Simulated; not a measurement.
Method: DFT PBE, scalar-relativistic, plane waves, PAW. Settings: cutoff 420 eV, Γ-centred meshes spaced at most about 0.3 Å⁻¹, and about 0.25 Å⁻¹ or finer for metals (2π included), Gaussian smearing. No spin polarisation.

These are static total energies at zero pressure.

Question: Order these relaxed structures of Na2Yb3P by energy, lowest first, with the energy over the lowest of them.
A.

```cif
data_structure
_symmetry_space_group_name_H-M 'P4mm'
_symmetry_Int_Tables_number 99
_cell_length_a 4.5249
_cell_length_b 4.5249
_cell_length_c 11.5518
_cell_angle_alpha 90.000
_cell_angle_beta 90.000
_cell_angle_gamma 90.000
_cell_volume 236.52
loop_
_atom_site_label
_atom_site_type_symbol
_atom_site_symmetry_multiplicity
_atom_site_Wyckoff_symbol
_atom_site_fract_x
_atom_site_fract_y
_atom_site_fract_z
_atom_site_occupancy
Na1 Na 1 b 0.50000 0.50000 0.61808 1
Na2 Na 1 a 0.00000 0.00000 0.85297 1
Yb1 Yb 2 c 0.50000 0.00000 0.12850 1
Yb2 Yb 1 a 0.00000 0.00000 0.39257 1
P1 P 1 a 0.00000 0.00000 0.61814 1
```

B.

```cif
data_structure
_symmetry_space_group_name_H-M 'P4/mmm'
_symmetry_Int_Tables_number 123
_cell_length_a 6.3432
_cell_length_b 6.3432
_cell_length_c 5.6471
_cell_angle_alpha 90.000
_cell_angle_beta 90.000
_cell_angle_gamma 90.000
_cell_volume 227.22
loop_
_atom_site_label
_atom_site_type_symbol
_atom_site_symmetry_multiplicity
_atom_site_Wyckoff_symbol
_atom_site_fract_x
_atom_site_fract_y
_atom_site_fract_z
_atom_site_occupancy
Na1 Na 1 d 0.50000 0.50000 0.50000 1
Na2 Na 1 b 0.00000 0.00000 0.50000 1
Yb1 Yb 1 c 0.50000 0.50000 0.00000 1
Yb2 Yb 2 e 0.00000 0.50000 0.50000 1
P1 P 1 a 0.00000 0.00000 0.00000 1
```

C.

```cif
data_structure
_symmetry_space_group_name_H-M 'P4/mmm'
_symmetry_Int_Tables_number 123
_cell_length_a 3.6006
_cell_length_b 3.6006
_cell_length_c 14.4640
_cell_angle_alpha 90.000
_cell_angle_beta 90.000
_cell_angle_gamma 90.000
_cell_volume 187.52
loop_
_atom_site_label
_atom_site_type_symbol
_atom_site_symmetry_multiplicity
_atom_site_Wyckoff_symbol
_atom_site_fract_x
_atom_site_fract_y
_atom_site_fract_z
_atom_site_occupancy
Na1 Na 2 h 0.50000 0.50000 0.30462 1
Yb1 Yb 2 g 0.00000 0.00000 0.89623 1
Yb2 Yb 1 b 0.00000 0.00000 0.50000 1
P1 P 1 c 0.50000 0.50000 0.00000 1
```

Answer: C (0 meV/atom), A (516 meV/atom), B (936 meV/atom). Forms: C P4/mmm; A P4mm; B P4/mmm. Counting Na or Yb atoms around P (for each partner element, those within 1.25 times its shortest distance or 1.15 times the sum of covalent radii, where it is the nearest in units of that sum or under 1.3; a plus sign parts groups by distance over the sum of covalent radii): C has P 8; A has P 2+4; B has P 2. All come from invented guesses.

The 4f shell of Yb is treated without a Hubbard U. Cells relaxed within their symmetry can be saddle points. Some structure types and database cells were kept out of the candidates from the start, so a known form may be missing.
